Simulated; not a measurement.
## YAl5N6: balancing the decomposition

Method: DFT PBE, scalar-relativistic, plane waves, PAW. Settings: cutoff 420 eV, Γ-centred meshes spaced at most about 0.3 Å⁻¹ (2π included), Gaussian smearing. No spin polarisation.

The zero of energy is the elements' standard structures at the same level (N₂ as a molecule); no fitted shifts are applied.

These are static total energies at zero pressure.

A trial structure of YAl5N6 (reached from: Y and Al ordered on wurtzite sites; relaxed: space group P31m (No. 157), a = 5.635 Å, c = 5.099 Å) has a formation energy of -1.339 eV/atom. At its composition the lowest mixture among the elements and 9 reference phases computed alike (others may be missing) consists of these:

```tsv
phase	source	ΔE_f (eV/atom)
AlN (P6_3mc)	COD	-1.368
YN (Fm-3m)	textbook type	-1.699
```

Question: Write the balanced decomposition and find its energy per atom, per formula unit and per mole of formula units.

Answer: Balancing Y, Al and N gives YAl5N6 → 5 AlN + YN. The left side holds 12 atoms, and the products take 10/12 (AlN) and 2/12 (YN) of them. The mixture therefore lies at 10/12 × (-1.368) + 2/12 × (-1.699) = -1.423 eV/atom. The reaction energy is -1.423 − (-1.339) = -0.084 eV/atom. Times 12 atoms that is -1.008 eV per YAl5N6, and times 96.485 it is -97 kJ per mole of YAl5N6. Decomposition is downhill, so the trial structure is unstable against this mixture.
